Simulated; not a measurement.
Computed with an electronic-structure code, DFT PBE, scalar-relativistic, plane waves, PAW. Settings: cutoff 420 eV, Γ-centred meshes spaced at most about 0.3 Å⁻¹, and about 0.25 Å⁻¹ or finer for metals (2π included), Gaussian smearing. No spin polarisation.

Temperature and zero-point effects are left out.

Two forms of Si5C were relaxed alike.

1.

```
CELL_PARAMETERS angstrom
3.36033 0.00000 0.00000
0.00000 3.49852 0.00000
0.00000 0.00000 7.36915
ATOMIC_POSITIONS crystal
Si 0.50000 0.50000 0.33749
Si 0.00000 0.00000 0.25190
Si 0.50000 0.50000 0.66251
Si 0.00000 0.00000 0.74810
Si 0.50000 0.50000 0.00000
C 0.00000 0.00000 0.00000
```

2.

```
CELL_PARAMETERS angstrom
5.37036 0.00000 0.00000
0.00000 4.87803 0.00000
-0.01068 0.00000 6.96097
ATOMIC_POSITIONS crystal
Si 0.99776 0.76169 0.53191
Si 0.86949 0.38962 0.14996
Si 0.00224 0.26169 0.46809
Si 0.13051 0.88962 0.85005
Si 0.99259 0.88145 0.17947
Si 0.00741 0.38145 0.82054
Si 0.57284 0.70200 0.65941
Si 0.53536 0.82583 0.12817
Si 0.42716 0.20200 0.34059
Si 0.46464 0.32583 0.87183
C 0.48434 0.93931 0.86727
C 0.51566 0.43931 0.13273
```

**Question.** Which is lower in energy, and by how much?

**Answer.** Cell 2 is lower, by 138 meV/atom. Cell 1 has space group Pmmm (No. 47), 14.4 Å³/atom and no gap on its mesh; cell 2 has space group P2_1 (No. 4), 15.2 Å³/atom and no gap. Counting Si atoms around C (those within 1.25 times the shortest such distance or 1.15 times the sum of covalent radii, 1.27 where that leaves under three), cell 1 has C 2 and cell 2 has C 4. Cell 1 and cell 2 both hold Si–Si bonds in all directions. The lower one is the more open, so pressure narrows the difference. Even the lower one lies +0.41 eV/atom against the reference forms of the elements (uncorrected), so neither is stable at this level. In cell 1, Si on a site of symmetry mm2 has 6 Si at 2.40–2.51 Å; Si on a second site of symmetry mm2 is surrounded by 1 C at 1.86 Å and 4 Si at 2.51 Å; C is surrounded by 2 Si at 1.86 Å and 4 Si at 2.43 Å; 1 more site not described. In cell 2, around Si on its first site lie 5 Si at 2.41–2.52 Å and 1 Si at 2.73 Å; Si on its second site has 1 C at 1.92 Å and 4 Si at 2.41–2.57 Å; around C lie 4 Si at 1.89–1.92 Å; 3 more sites not described. Origin: cell 1, invented; cell 2, invented, then shaken at random and relaxed again.

Cells relaxed within their symmetry can be saddle points.
